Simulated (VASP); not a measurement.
# Mg: drag along a line

Mg, slab, 13 atoms in the cell. PBE, constrained relaxations along a path; PAW potentials Mg (PBE set).

Path: drag along a line, Mg hops from a hollow site to the next hollow site of Mg(100).

## Input

INCAR:
```
SYSTEM = Mg
  PREC = Normal
  ENCUT = 200
  EDIFF = 1E-6
  ISMEAR = 1
  SIGMA = 0.1
  LREAL = .False.
  LASPH = .True.
  NELM = 100
  ALGO = Normal
  LWAVE = .False.
  LCHARG = .False.
  IBRION = 2
  NSW = 60
  ISIF = 2
  EDIFFG = -0.03
  POTIM = 0.5
  KPAR = 2
```

KPOINTS:
```
k-points
0
Gamma
  3 3 1
```

POSCAR.step1:
```
Mg
1.0
    6.3477145453      0.0000000000      0.0000000000
    0.0000000000      6.3477145453      0.0000000000
    0.0000000000      0.0000000000     19.6585120000
Mg
13
Selective dynamics
Direct
    0.0000000000      0.0000000000      0.3052112998  F F F
    0.5000000000      0.0000000000      0.3052112998  F F F
    0.0000000000      0.5000000000      0.3052112998  F F F
    0.5000000000      0.5000000000      0.3052112998  F F F
    0.2500000000      0.2500000000      0.4193733483  T T T
    0.7500000000      0.2500000000      0.4193733483  T T T
    0.2500000000      0.7500000000      0.4193733483  T T T
    0.7500000000      0.7500000000      0.4193733483  T T T
    0.0000000000      0.0000000000      0.5335353968  T T T
    0.5000000000      0.0000000000      0.5335353968  T T T
    0.0000000000      0.5000000000      0.5335353968  T T T
    0.5000000000      0.5000000000      0.5335353968  T T T
    0.2500000000      0.2500000000      0.6155710864  F T T
```

POSCAR.step2:
```
Mg
1.0
    6.3477145453      0.0000000000      0.0000000000
    0.0000000000      6.3477145453      0.0000000000
    0.0000000000      0.0000000000     19.6585120000
Mg
13
Selective dynamics
Direct
    0.0000000000      0.0000000000      0.3052112998  F F F
    0.5000000000      0.0000000000      0.3052112998  F F F
    0.0000000000      0.5000000000      0.3052112998  F F F
    0.5000000000      0.5000000000      0.3052112998  F F F
    0.2500000000      0.2500000000      0.4193733483  T T T
    0.7500000000      0.2500000000      0.4193733483  T T T
    0.2500000000      0.7500000000      0.4193733483  T T T
    0.7500000000      0.7500000000      0.4193733483  T T T
    0.0000000000      0.0000000000      0.5335353968  T T T
    0.5000000000      0.0000000000      0.5335353968  T T T
    0.0000000000      0.5000000000      0.5335353968  T T T
    0.5000000000      0.5000000000      0.5335353968  T T T
    0.1500000000      0.2500000000      0.6155710864  F T T
```

POSCAR.step3:
```
Mg
1.0
    6.3477145453      0.0000000000      0.0000000000
    0.0000000000      6.3477145453      0.0000000000
    0.0000000000      0.0000000000     19.6585120000
Mg
13
Selective dynamics
Direct
    0.0000000000      0.0000000000      0.3052112998  F F F
    0.5000000000      0.0000000000      0.3052112998  F F F
    0.0000000000      0.5000000000      0.3052112998  F F F
    0.5000000000      0.5000000000      0.3052112998  F F F
    0.2500000000      0.2500000000      0.4193733483  T T T
    0.7500000000      0.2500000000      0.4193733483  T T T
    0.2500000000      0.7500000000      0.4193733483  T T T
    0.7500000000      0.7500000000      0.4193733483  T T T
    0.0000000000      0.0000000000      0.5335353968  T T T
    0.5000000000      0.0000000000      0.5335353968  T T T
    0.0000000000      0.5000000000      0.5335353968  T T T
    0.5000000000      0.5000000000      0.5335353968  T T T
    0.0750000000      0.2500000000      0.6155710864  F T T
```

POSCAR.step4:
```
Mg
1.0
    6.3477145453      0.0000000000      0.0000000000
    0.0000000000      6.3477145453      0.0000000000
    0.0000000000      0.0000000000     19.6585120000
Mg
13
Selective dynamics
Direct
    0.0000000000      0.0000000000      0.3052112998  F F F
    0.5000000000      0.0000000000      0.3052112998  F F F
    0.0000000000      0.5000000000      0.3052112998  F F F
    0.5000000000      0.5000000000      0.3052112998  F F F
    0.2500000000      0.2500000000      0.4193733483  T T T
    0.7500000000      0.2500000000      0.4193733483  T T T
    0.2500000000      0.7500000000      0.4193733483  T T T
    0.7500000000      0.7500000000      0.4193733483  T T T
    0.0000000000      0.0000000000      0.5335353968  T T T
    0.5000000000      0.0000000000      0.5335353968  T T T
    0.0000000000      0.5000000000      0.5335353968  T T T
    0.5000000000      0.5000000000      0.5335353968  T T T
    0.0000000000      0.2500000000      0.6155710864  F T T
```

POSCAR.step5:
```
Mg
1.0
    6.3477145453      0.0000000000      0.0000000000
    0.0000000000      6.3477145453      0.0000000000
    0.0000000000      0.0000000000     19.6585120000
Mg
13
Selective dynamics
Direct
    0.0000000000      0.0000000000      0.3052112998  F F F
    0.5000000000      0.0000000000      0.3052112998  F F F
    0.0000000000      0.5000000000      0.3052112998  F F F
    0.5000000000      0.5000000000      0.3052112998  F F F
    0.2500000000      0.2500000000      0.4193733483  T T T
    0.7500000000      0.2500000000      0.4193733483  T T T
    0.2500000000      0.7500000000      0.4193733483  T T T
    0.7500000000      0.7500000000      0.4193733483  T T T
    0.0000000000      0.0000000000      0.5335353968  T T T
    0.5000000000      0.0000000000      0.5335353968  T T T
    0.0000000000      0.5000000000      0.5335353968  T T T
    0.5000000000      0.5000000000      0.5335353968  T T T
   -0.0750000000      0.2500000000      0.6155710864  F T T
```

POSCAR.step6:
```
Mg
1.0
    6.3477145453      0.0000000000      0.0000000000
    0.0000000000      6.3477145453      0.0000000000
    0.0000000000      0.0000000000     19.6585120000
Mg
13
Selective dynamics
Direct
    0.0000000000      0.0000000000      0.3052112998  F F F
    0.5000000000      0.0000000000      0.3052112998  F F F
    0.0000000000      0.5000000000      0.3052112998  F F F
    0.5000000000      0.5000000000      0.3052112998  F F F
    0.2500000000      0.2500000000      0.4193733483  T T T
    0.7500000000      0.2500000000      0.4193733483  T T T
    0.2500000000      0.7500000000      0.4193733483  T T T
    0.7500000000      0.7500000000      0.4193733483  T T T
    0.0000000000      0.0000000000      0.5335353968  T T T
    0.5000000000      0.0000000000      0.5335353968  T T T
    0.0000000000      0.5000000000      0.5335353968  T T T
    0.5000000000      0.5000000000      0.5335353968  T T T
   -0.1500000000      0.2500000000      0.6155710864  F T T
```

POSCAR.step7:
```
Mg
1.0
    6.3477145453      0.0000000000      0.0000000000
    0.0000000000      6.3477145453      0.0000000000
    0.0000000000      0.0000000000     19.6585120000
Mg
13
Selective dynamics
Direct
    0.0000000000      0.0000000000      0.3052112998  F F F
    0.5000000000      0.0000000000      0.3052112998  F F F
    0.0000000000      0.5000000000      0.3052112998  F F F
    0.5000000000      0.5000000000      0.3052112998  F F F
    0.2500000000      0.2500000000      0.4193733483  T T T
    0.7500000000      0.2500000000      0.4193733483  T T T
    0.2500000000      0.7500000000      0.4193733483  T T T
    0.7500000000      0.7500000000      0.4193733483  T T T
    0.0000000000      0.0000000000      0.5335353968  T T T
    0.5000000000      0.0000000000      0.5335353968  T T T
    0.0000000000      0.5000000000      0.5335353968  T T T
    0.5000000000      0.5000000000      0.5335353968  T T T
   -0.2500000000      0.2500000000      0.6155710864  F T T
```

Commands (each step's output is kept before the next begins):
```
cat potpaw_PBE.64/Mg/POTCAR > POTCAR
cp POSCAR.step1 POSCAR
mpirun -np 4 vasp_std > vasp.out
cp POSCAR.step2 POSCAR
mpirun -np 4 vasp_std > vasp.out
cp POSCAR.step3 POSCAR
mpirun -np 4 vasp_std > vasp.out
cp POSCAR.step4 POSCAR
mpirun -np 4 vasp_std > vasp.out
cp POSCAR.step5 POSCAR
mpirun -np 4 vasp_std > vasp.out
cp POSCAR.step6 POSCAR
mpirun -np 4 vasp_std > vasp.out
cp POSCAR.step7 POSCAR
mpirun -np 4 vasp_std > vasp.out
```

## Result

- Barrier (eV): 0.243
- Ionic steps, all stages: 114
- Electronic steps, all stages: 1035

Energy along the pull:

| Share of the way | Energy above the start (eV) |
|---|---|
| 0 | 0.000 |
| 0.2 | 0.078 |
| 0.35 | 0.192 |
| 0.5 | 0.243 |
| 0.65 | 0.192 |
| 0.8 | 0.078 |
| 1 | -0.000 |

The slab is face-centred cubic Mg(100), which isn't the element's stable structure, in-plane cell 6.35 × 6.35 Å, with 3 × 3 k points.

Limits: the adatom repeats in each 2 x 2 surface cell, and the slab has three layers.

VASP 6.6.1 took 544 s on 4 cores (AMD EPYC 7R13 (Zen 3)), a shared host.
